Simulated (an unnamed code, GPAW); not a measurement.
# A Pd chain with a Ti atom bridging one bond: relaxation, then transmission at several levels, part 3 of 4

How well does a Pd chain with a Ti atom bridging one bond conduct once its atoms have relaxed, and how much do cheaper levels lose?

GPAW 26.7.0 and the unnamed code; unnamed-code plane waves; relaxation of the junction with the lead ends held (the session's first sound run).

So far, transmission at the Fermi level (one spin): step 3 (plane waves, PBE) 1.000.

### 4. GPAW, dzp

Localised orbitals split the wire into layers that couple to their neighbours alone, which is what the Green's function method needs; double zeta with polarisation is the usual level for numbers.

This step: GPAW LCAO, PAW setups; Landauer transmission from Green's functions with principal layers (ASE), zero bias (GPAW 26.7.0).

Contents of run.py:

```python
import json
import numpy as np
from ase import Atoms
from ase.transport.calculators import TransportCalculator
from gpaw import GPAW, FermiDirac
from gpaw.lcao.tools import get_lcao_hamiltonian
from scipy.linalg import eigh

# The junction with lead layers at both ends, along the third cell vector
device = Atoms(
    ['Pd', 'Pd', 'Pd', 'Pd', 'Pd', 'Pd', 'Pd', 'Pd', 'Ti', 'Pd', 'Pd', 'Pd', 'Pd', 'Pd', 'Pd', 'Pd', 'Pd'],
    positions=[
        [4.50000, 4.50000, 1.25000],
        [4.50000, 4.50000, 3.75000],
        [4.50000, 4.50000, 6.25000],
        [4.50000, 4.50000, 8.75000],
        [4.50000, 4.50000, 11.25000],
        [4.50000, 4.50000, 13.75000],
        [5.37312, 4.96418, 16.11129],
        [4.32175, 4.32859, 18.36362],
        [5.40229, 5.03558, 20.10032],
        [4.32481, 4.32950, 21.83891],
        [5.37068, 4.97624, 24.09030],
        [4.50000, 4.50000, 26.45000],
        [4.50000, 4.50000, 28.95000],
        [4.50000, 4.50000, 31.45000],
        [4.50000, 4.50000, 33.95000],
        [4.50000, 4.50000, 36.45000],
        [4.50000, 4.50000, 38.95000]],
    cell=[[9.0, 0.0, 0.0], [0.0, 9.0, 0.0], [0.0, 0.0, 40.2]],
    pbc=True)

# One principal layer of the lead: the first 5 atoms of the device
lead = Atoms(
    ['Pd', 'Pd', 'Pd', 'Pd', 'Pd'],
    positions=[
        [4.50000, 4.50000, 1.25000],
        [4.50000, 4.50000, 3.75000],
        [4.50000, 4.50000, 6.25000],
        [4.50000, 4.50000, 8.75000],
        [4.50000, 4.50000, 11.25000]],
    cell=[[9.0, 0.0, 0.0], [0.0, 9.0, 0.0], [0.0, 0.0, 12.5]],
    pbc=True)

settings = dict(mode='lcao', basis='dzp', xc='PBE', h=0.2,
                occupations=FermiDirac(0.1), maxiter=250,
                mixer=dict(beta=0.1, nmaxold=8, weight=100.0),
                convergence=dict(density=0.0001))
energies = np.arange(-2, 2 + 1e-9, 0.025)
eta = 0.0001
n1, n2 = 1, 1
# k and -k transmit alike, so half of the mesh across the current serves
mesh = [(i, j) for i in range(n1) for j in range(n2) if (i, j) <= (-i % n1, -j % n2)]
weights = np.array([1 if (i, j) == (-i % n1, -j % n2) else 2 for i, j in mesh]) / (n1 * n2)

# [... helper functions left out ...]
fermi_lead = ground_state(lead, (1, 1, 9), 'lead.txt')
fermi_device = ground_state(device, (1, 1, 2), 'device.txt')
# [... loop over the mesh left out, but for ...]
        # Shift the lead onto the potential of the device's first layer
        shift = ((H[:, 0, 0] - H0[:, 0, 0]) / S0[0, 0]).real.mean()
# [...]
kT = 8.617333e-5 * 300
bias = [0.1, 0.2, 0.5, 1.0, 1.5, 2.0]
# [... integrals and printing left out ...]
```

Launch:

```bash
$ OMP_NUM_THREADS=1 OPENBLAS_NUM_THREADS=1 python run.py
```

Output:

```text
basis functions: device 461, principal layer 135
Fermi level: lead -4.0202 eV, device -3.7327 eV; lead shifted by -0.0008 eV
largest coupling past the next layer 1.07e-04 eV, largest misfit of the first layer 0.050 eV
  E-E_F (eV)   T (one spin)  channels
    -2.000    1.5652e-01    3.0000
    -1.975    2.8891e-01    3.0000
    -1.950    5.4065e-01    3.0000
    -1.925    8.7771e-01    3.0000
    -1.900    9.8660e-01    3.0000
    -1.875    8.0591e-01    3.0000
    -1.850    6.0319e-01    3.0000
    -1.825    4.6448e-01    3.0000
    -1.800    3.7700e-01    3.0000
    -1.775    3.2154e-01    3.0000
    -1.750    2.8585e-01    3.0000
    -1.725    2.6290e-01    3.0000
    -1.700    2.4865e-01    3.0000
    -1.675    2.4073e-01    3.0000
    -1.650    2.3771e-01    3.0000
    -1.625    2.3876e-01    3.0000
[...]
1.825    9.5262e-01    1.0000
     1.850    9.5559e-01    1.0000
     1.875    9.5801e-01    1.0000
     1.900    9.5996e-01    1.0000
     1.925    9.6152e-01    1.0000
     1.950    9.6274e-01    1.0000
     1.975    9.6366e-01    1.0000
     2.000    9.6431e-01    1.0000
conductance at 300 K: 0.99305 G0 a cell; thermopower -0.2045 uV/K
current from the zero-bias T(E) at 0.1 V: 7.6923 uA
current from the zero-bias T(E) at 0.2 V: 15.375 uA
current from the zero-bias T(E) at 0.5 V: 38.412 uA
current from the zero-bias T(E) at 1.0 V: 74.052 uA
current from the zero-bias T(E) at 1.5 V: 108.73 uA
current from the zero-bias T(E) at 2.0 V: 143.93 uA
```

This step gave:

| Item | Value |
| --- | --- |
| conductance | 0.9930 G₀ |
| largest coupling past the next principal layer | 1.07e-4 eV |
| largest misfit of the first principal layer | 0.05044 eV |
| shift that aligns the lead | -8.31e-4 eV |
| basis functions of the junction | 461 |
| basis functions of a principal layer | 135 |
| transmission at the Fermi level (one spin) | 0.9937 |

One spin. Transmission, zone mean against energy, zero at the Fermi level:

energy (eV), transmission, zone mean and a bar from the least value:
```
   -2.000       0.16 
   -1.900       0.99 ######################
   -1.800       0.38 ######
   -1.700       0.25 ##
   -1.600       0.24 ##
   -1.500       0.29 ####
   -1.400       0.40 ######
   -1.300       0.54 ##########
   -1.200       0.65 #############
   -1.100       0.69 ##############
   -1.000       0.66 ##############
   -0.900       0.87 ###################
   -0.800       1.12 ##########################
   -0.750       1.28 ##############################
   -0.700       1.19 ############################
   -0.600       1.03 #######################
   -0.500       1.06 ########################
   -0.475       1.11 #########################
   -0.400       0.76 ################
   -0.300       1.01 #######################
   -0.200       0.99 ######################
   -0.100       0.99 ######################
    0.000       0.99 ######################
    0.100       0.99 ######################
    0.200       1.00 ######################
    0.300       0.99 ######################
    0.400       0.93 #####################
    0.500       0.83 ##################
    0.600       0.70 ###############
    0.700       0.64 #############
    0.800       0.78 #################
    0.900       0.99 ######################
    1.000       0.96 ######################
    1.100       0.93 #####################
    1.200       0.93 #####################
    1.300       0.95 #####################
    1.400       0.98 ######################
    1.475       1.00 ######################
    1.500       0.98 ######################
    1.600       0.78 #################
    1.700       0.92 ####################
    1.800       0.95 #####################
    1.900       0.96 #####################
    2.000       0.96 ######################
```

Crossings of the lead's bands, unfolded to its shortest repeat. The open channels, zone mean by energy, zero at the Fermi level:

```
energy (eV)  open channels, zone mean
     -2.000                         3
     -1.900                         3
     -1.800                         3
     -1.700                         3
     -1.600                         3
     -1.500                         3
     -1.400                         3
     -1.300                         3
     -1.200                         3
     -1.100                         3
     -1.000                         5
     -0.900                         5
     -0.800                         5
     -0.700                         5
     -0.600                         5
     -0.500                         5
     -0.400                         4
     -0.300                         4
     -0.200                         4
     -0.100                         4
      0.000                         4
      0.100                         4
      0.200                         1
      0.300                         1
      0.400                         1
      0.500                         1
      0.600                         1
      0.700                         1
      0.800                         1
      0.900                         1
      1.000                         1
      1.100                         1
      1.200                         1
      1.300                         1
      1.400                         1
      1.500                         1
      1.600                         1
      1.700                         1
      1.800                         1
      1.900                         1
      2.000                         1
```

Not self-consistent under bias; the bias window is split evenly. Current through one cell, from the zero-bias transmission against bias:

```
bias (V)  current through one cell, from the zero-bias transmission (μA)
   0.100                                                            7.69
   0.200                                                            15.4
   0.500                                                            38.4
   1.000                                                            74.1
   1.500                                                             109
   2.000                                                             144
```

The transmission of the three most open eigenchannels by energy, zero at the Fermi level:

```
energy (eV)  channel 1  channel 2  channel 3
     -2.000      0.155    0.00108     3.1e-4
     -1.900      0.984    0.00188     4.1e-4
     -1.800      0.373    0.00326     5.9e-4
     -1.700      0.242    0.00559     9.1e-4
     -1.600      0.233    0.00940    0.00145
     -1.500      0.277     0.0151    0.00230
     -1.400      0.371     0.0224    0.00352
     -1.300      0.501     0.0291    0.00520
     -1.200      0.612     0.0322    0.00779
     -1.100      0.641     0.0315     0.0137
     -1.000      0.612     0.0282     0.0225
     -0.900      0.791     0.0579     0.0203
     -0.800      0.679      0.426    0.00651
     -0.700      0.957      0.231    0.00217
     -0.600      0.966     0.0606     6.2e-4
     -0.500      0.954      0.106     3.9e-4
     -0.400      0.751    0.00549    0.00329
     -0.300      0.995     0.0129    0.00223
     -0.200      0.969     0.0138    0.00183
     -0.100      0.975    0.00895    0.00216
      0.000      0.986    0.00400    0.00230
      0.100      0.991    0.00120     6.4e-4
      0.200      0.996     2.2e-6          0
      0.300      0.988     2.3e-6          0
      0.400      0.934     2.3e-6          0
      0.500      0.829     2.3e-6          0
      0.600      0.704     2.3e-6          0
      0.700      0.642     2.3e-6          0
      0.800      0.776     2.3e-6          0
      0.900      0.988     2.3e-6          0
      1.000      0.964     2.4e-6          0
      1.100      0.929     2.4e-6          0
      1.200      0.932     2.5e-6          0
      1.300      0.952     2.5e-6          0
      1.400      0.979     2.5e-6          0
      1.500      0.978     2.5e-6          0
      1.600      0.777     2.6e-6          0
      1.700      0.921     2.6e-6          0
      1.800      0.949     2.6e-6          0
      1.900      0.960     2.6e-6          0
      2.000      0.964     2.6e-6          0
```

At the Fermi level T is 0.994 against 1.000 in plane waves. Couplings past the next layer reach 1.1e-4 eV, small enough to drop; the matrix elements of the cell's first layer differ from the bulk lead's by up to 0.050 eV. That layer keeps its own values in the calculation, and only beyond it is the lead taken as perfect. The Fermi levels of lead and junction count from different zeros of potential, one for each periodic cell; with both set to zero, the small remaining shift is what aligns them. By hand: G = 0.9930 × 77.48 μS = 76.9 μS, a resistance of 13.0 kΩ; at 0.1 V a linear junction would pass 7.69 μA, and the integral over the bias window gives 7.69 μA.

### 5. Single-zeta polarised basis

The second zeta is dropped, the polarisation orbitals stay.

Changes to run.py since step 4:

```diff
@@ -44,3 +44,3 @@
 
-settings = dict(mode='lcao', basis='dzp', xc='PBE', h=0.2,
+settings = dict(mode='lcao', basis='szp(dzp)', xc='PBE', h=0.2,
                 occupations=FermiDirac(0.1), maxiter=250,
```

Output:

```text
basis functions: device 256, principal layer 75
Fermi level: lead -4.1832 eV, device -3.9272 eV; lead shifted by -0.0001 eV
largest coupling past the next layer 1.09e-04 eV, largest misfit of the first layer 0.050 eV
  E-E_F (eV)   T (one spin)  [channel counts left out]
    -2.000    4.5749e-02
    -1.975    6.4515e-02
    -1.950    9.2496e-02
[...]
1.975    9.5844e-01
     2.000    9.6163e-01
conductance at 300 K: 0.94237 G0 a cell; thermopower 1.198 uV/K
current from the zero-bias T(E) at 0.1 V: 7.2927 uA
current from the zero-bias T(E) at 0.2 V: 14.54 uA
current from the zero-bias T(E) at 0.5 V: 36.523 uA
current from the zero-bias T(E) at 1.0 V: 67.137 uA
current from the zero-bias T(E) at 1.5 V: 98.411 uA
current from the zero-bias T(E) at 2.0 V: 130.39 uA
```

Numbers from this step:

| Quantity | Value |
| --- | --- |
| conductance | 0.9424 G₀ |
| largest coupling past the next principal layer | 1.09e-4 eV |
| largest misfit of the first principal layer | 0.04992 eV |
| shift that aligns the lead | -8.84e-5 eV |
| basis functions of the junction | 256 |
| basis functions of a principal layer | 75 |
| transmission at the Fermi level (one spin) | 0.9447 |

One spin. Transmission, zone mean against energy, zero at the Fermi level:

```
energy (eV)  transmission, zone mean
     -2.000                   0.0457
     -1.900                    0.199
     -1.800                    0.817
     -1.750                    0.999
     -1.700                    0.888
     -1.600                    0.666
     -1.500                    0.628
     -1.400                    0.678
     -1.300                    0.732
     -1.275                    0.737
     -1.200                    0.699
     -1.100                    0.481
     -1.000                    0.540
     -0.900                    0.625
     -0.800                    0.785
     -0.700                    0.927
     -0.600                     1.35
     -0.500                    0.530
     -0.400                    0.540
     -0.300                    0.847
     -0.200                    0.975
     -0.100                    0.948
      0.000                    0.945
      0.100                    0.888
      0.200                    0.971
      0.300                    0.993
      0.325                    0.996
      0.400                    0.936
      0.500                    0.719
      0.600                    0.629
      0.700                    0.832
      0.800                    0.994
      0.900                    0.976
      1.000                    0.948
      1.100                    0.940
      1.200                    0.943
      1.300                    0.951
      1.400                    0.961
      1.500                    0.971
      1.600                    0.981
      1.700                    0.992
      1.750                    0.998
      1.800                    0.796
      1.900                    0.934
      2.000                    0.962
```

The conductance, 0.942 G₀, lies 5.1 % below that of the dzp run.

### 6. Minimal basis

The minimal basis is the cheapest rung: no second zeta and no polarisation.

Changes to run.py since step 5:

```diff
@@ -44,3 +44,3 @@
 
-settings = dict(mode='lcao', basis='szp(dzp)', xc='PBE', h=0.2,
+settings = dict(mode='lcao', basis='sz(dzp)', xc='PBE', h=0.2,
                 occupations=FermiDirac(0.1), maxiter=250,
```

Output:

```text
basis functions: device 205, principal layer 60
Fermi level: lead -4.1979 eV, device -3.9449 eV; lead shifted by 0.0002 eV
largest coupling past the next layer 1.09e-04 eV, largest misfit of the first layer 0.047 eV
  E-E_F (eV)   T (one spin)  channels
    -2.000    1.3780e-01    3.0000
    -1.975    2.0304e-01    3.0000
    -1.950    3.0213e-01    3.0000
[...]
1.975    9.3483e-01    1.0000
     2.000    9.4340e-01    1.0000
conductance at 300 K: 0.94225 G0 a cell; thermopower 1.563 uV/K
current from the zero-bias T(E) at 0.1 V: 7.2932 uA
current from the zero-bias T(E) at 0.2 V: 14.545 uA
current from the zero-bias T(E) at 0.5 V: 36.588 uA
current from the zero-bias T(E) at 1.0 V: 69.155 uA
current from the zero-bias T(E) at 1.5 V: 102.29 uA
current from the zero-bias T(E) at 2.0 V: 134.27 uA
```

Numbers from this step:

* conductance: 0.9422 G₀
* largest misfit of the first principal layer: 0.04665 eV
* shift that aligns the lead: 2.05e-4 eV
* basis functions of the junction: 205
* basis functions of a principal layer: 60
* transmission at the Fermi level (one spin): 0.9441

The conductance, 0.942 G₀, lies 5.1 % below that of the dzp run.

### 7. revPBE in the dzp basis: xc = "revPBE"

Back in the dzp basis, the functional changes from PBE to revPBE, to set the spread between functionals beside that between bases.

Changes to run.py since step 6:

```diff
@@ -44,3 +44,3 @@
 
-settings = dict(mode='lcao', basis='sz(dzp)', xc='PBE', h=0.2,
+settings = dict(mode='lcao', basis='dzp', xc='revPBE', h=0.2,
                 occupations=FermiDirac(0.1), maxiter=250,
```

Output:

```text
basis functions: device 461, principal layer 135
Fermi level: lead -3.8734 eV, device -3.5903 eV; lead shifted by -0.0004 eV
largest coupling past the next layer 1.03e-04 eV, largest misfit of the first layer 0.046 eV
  E-E_F (eV)   T (one spin)  [channel counts left out]
    -2.000    1.5560e-01
    -1.975    2.8011e-01
    -1.950    5.1111e-01
[...]
1.975    9.6520e-01
     2.000    9.6592e-01
conductance at 300 K: 0.98967 G0 a cell; thermopower -0.2349 uV/K
current from the zero-bias T(E) at 0.1 V: 7.666 uA
current from the zero-bias T(E) at 0.2 V: 15.322 uA
current from the zero-bias T(E) at 0.5 V: 38.284 uA
current from the zero-bias T(E) at 1.0 V: 74.358 uA
current from the zero-bias T(E) at 1.5 V: 108.42 uA
current from the zero-bias T(E) at 2.0 V: 143.3 uA
```

This step gave:

| Quantity | Value |
| --- | --- |
| conductance | 0.9897 G₀ |
| largest coupling past the next principal layer | 1.03e-4 eV |
| largest misfit of the first principal layer | 0.04624 eV |
| shift that aligns the lead | -4.11e-4 eV |
| basis functions of the junction | 461 |
| basis functions of a principal layer | 135 |
| transmission at the Fermi level (one spin) | 0.9905 |

One spin. The transmission, zone mean by energy, zero at the Fermi level:

```
energy (eV)  transmission, zone mean
     -2.000                    0.156
     -1.900                    0.996
     -1.800                    0.420
     -1.700                    0.273
     -1.600                    0.264
     -1.500                    0.314
     -1.400                    0.416
     -1.300                    0.547
     -1.200                    0.648
     -1.100                    0.650
     -1.000                    0.636
     -0.900                    0.860
     -0.800                     1.14
     -0.775                     1.22
     -0.700                     1.15
     -0.600                     1.02
     -0.500                     1.40
     -0.400                    0.806
     -0.300                     1.01
     -0.200                    0.982
     -0.100                    0.984
      0.000                    0.991
      0.100                    0.990
      0.200                    0.994
      0.300                    0.971
      0.400                    0.936
      0.500                    0.821
      0.600                    0.682
      0.700                    0.620
      0.800                    0.774
      0.900                    0.988
      1.000                    0.969
      1.100                    0.936
      1.200                    0.937
      1.300                    0.954
      1.400                    0.977
      1.475                    0.997
      1.500                    0.995
      1.600                    0.691
      1.700                    0.918
      1.800                    0.950
      1.900                    0.961
      2.000                    0.966
```

The conductance, 0.990 G₀, lies 0.3 % below that of the dzp run.

(Part 3 of 4 ends here.)

[Logs are printed without paths, hosts, clocks, repeated set-up lines and the standing remarks that a program may print on its own settings, such as how far it seeks lower states.]

[Hosts, paths, dates, database ids (printed as entryN), source tags and the programs' standing remarks are cut or masked in the printed files.]
